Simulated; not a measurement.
Method: DFT PBE, scalar-relativistic, plane waves, PAW, and for the lanthanide a 4f-in-core norm-conserving potential. All cells share a 690 eV cutoff and Γ-centred k meshes spaced at most about 0.3 Å⁻¹ (about 0.25 or finer for metals, 2π included). No spin polarisation.

These are static total energies at zero pressure.

Two relaxed structures of TmGa3Hg3As2N4:

A.

```
Tm Ga Hg As N
1.0
     3.36307    0.00000    0.00000
    -0.02651    8.24096    0.00000
    -0.31390   -2.68718    9.60858
Tm Ga Hg As N
1 3 3 2 4
Direct
  0.29569 0.82459 0.68871
  0.28265 0.21088 0.55780
  0.77338 0.85541 0.45033
  0.77789 0.45782 0.49454
  0.61098 0.75306 0.19135
  0.27787 0.25455 0.19021
  0.80920 0.40538 0.86599
  0.29669 0.15454 0.92941
  0.32387 0.68842 0.93740
  0.79019 0.31802 0.62838
  0.78462 0.69664 0.57457
  0.27821 0.97297 0.52953
  0.26913 0.35128 0.40607
```

B.

```
Tm Ga Hg As N
1.0
     3.26541    0.00000    0.00000
     0.00000    3.29784    0.00000
     0.00000    0.00000   22.75432
Tm Ga Hg As N
1 3 3 2 4
Direct
  0.00000 0.50000 0.36474
  0.50000 0.00000 0.47703
  0.50000 0.00000 0.25325
  0.00000 0.50000 0.15413
  0.00000 0.50000 0.59210
  0.50000 0.00000 0.92466
  0.00000 0.50000 0.80617
  0.00000 0.00000 0.06956
  0.50000 0.50000 0.68979
  0.00000 0.00000 0.52340
  0.50000 0.50000 0.42603
  0.50000 0.50000 0.20275
  0.00000 0.00000 0.30140
```

Question: Which would you expect to be lower, and how large is the difference?

Answer: A is lower, by 8 meV/atom. A has space group P1 (No. 1), 20.5 Å³/atom and no gap on its mesh; B has space group Pmm2 (No. 25), 18.8 Å³/atom and no gap. Counting As or N atoms around Ga, Hg and Tm (for each partner element, those within 1.25 times its shortest distance or 1.15 times the sum of covalent radii, where it is the nearest in units of that sum or under 1.3; the shortest distance is added where it is long for a bond; a slash parts the counts of unlike sites), A has Tm 5, Ga 3/4, Hg 1/2/5 and B has Tm 4, Ga 4, Hg 2 from 3.1 Å/2 from 3.7 Å/4. In A, around Tm lie 3 N at 2.14–2.25 Å, 2 Ga at 2.98 Å and 2 As at 2.99–3.11 Å; around Ga on its first site lie 3 N at 1.90–1.94 Å and 1 N at 2.14 Å; Hg on its first site has 1 Ga at 2.54 Å and 1 As at 2.60 Å; As on its first site has 1 Hg at 2.51 Å, 2 Hg at 2.83–2.90 Å and 1 Tm at 3.11 Å; around N on its first site lie 3 Ga at 1.94–1.98 Å and 1 Hg at 2.28 Å; 8 more sites not described. In B, around Tm lie 4 N at 2.15–2.19 Å; Ga on its first site is surrounded by 4 N at 1.94–2.02 Å; Hg on its first site is surrounded by 2 N at 2.27 Å and 2 As at 2.76 Å; As on its first site has 2 Ga at 2.53 Å, 4 As at 3.27–3.30 Å and 2 Hg at 3.68 Å; N on its first site is surrounded by 2 Ga at 1.94 Å and 2 Hg at 2.27 Å; 8 more sites not described. Both come from invented guesses.

The k mesh leaves some 4 meV/atom of noise in the energy of each metallic cell. No dispersion correction is applied, so the spacing and binding between layers, chains or molecules are poorly described (Pmm2), and this can change margins and order among such cells. These runs have no spin–orbit coupling, which can matter for Hg. Cells relaxed within their symmetry can be saddle points.

The lanthanide is trivalent by construction, without f bands, f moments or other valences.
